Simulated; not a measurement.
**What a change of settings does to a run on YAs**

The cell was built from the rocksalt type and relaxed in the same program, and has space group Fm-3m; it needn't be a known or the stable phase.

First run: DFT, r2SCAN, PAW with the program's default frozen-core files, scalar-relativistic.

Command: `dft run input.yaml --threads 1 --pin off --max-ram 2048MiB --backend cpu --events-out ev --progress --plain --runs-dir out` The run took about 11 s on 1 thread of a shared machine.

```yaml
crystal:
  lattice:
    - [0.0, 2.9128388846, 2.9128388846]
    - [2.9128388846, 0.0, 2.9128388846]
    - [2.9128388846, 2.9128388846, 0.0]
  atoms:
    - { symbol: "Y", position: [0.0, 0.0, 0.0] }
    - { symbol: As, position: [0.5, 0.5, 0.5] }
kpoints:
  mp_grid: { grid: [11, 11, 11] }
  band_path:
    path:
      - [0.0, 0.0, 0.0]
      - [0.5, 0.0, 0.5]
      - [0.625, 0.25, 0.625]
      - [0.375, 0.375, 0.75]
      - [0.0, 0.0, 0.0]
      - [0.5, 0.5, 0.5]
      - [0.5, 0.25, 0.75]
      - [0.5, 0.0, 0.5]
    npoints: 5
scf:
  occupations: { method: fermi_dirac, width: 0.05 }
hamiltonian:
  xc: r2scan
  pseudopotentials: { kind: paw }
output:
  forces: true
  stress: true
  eigenvalues: true
  efg: { contact_densities: true }
```

Result: converged; pressure -0.04 GPa; no gap on the k mesh; 7 SCF iterations.

The input is then changed:

```diff
@@ -21,8 +21,10 @@
     npoints: 5
 scf:
-  occupations: { method: fermi_dirac, width: 0.05 }
+  occupations: { method: methfessel_paxton, width: 0.15 }
+  convergence: { dr2_threshold: 1.0e-11 }
 hamiltonian:
   xc: r2scan
   pseudopotentials: { kind: paw }
+  hubbard: { sites: [{ species: "Y", l: d, u_eff: 5.0 }], double_counting: fll }
 output:
   forces: true
```

(1) What does the second run give?

Results:

(1) It converged; pressure 7.41 GPa; gap on the k mesh 1.03 eV (the mesh can miss the band edges); 9 SCF iterations.
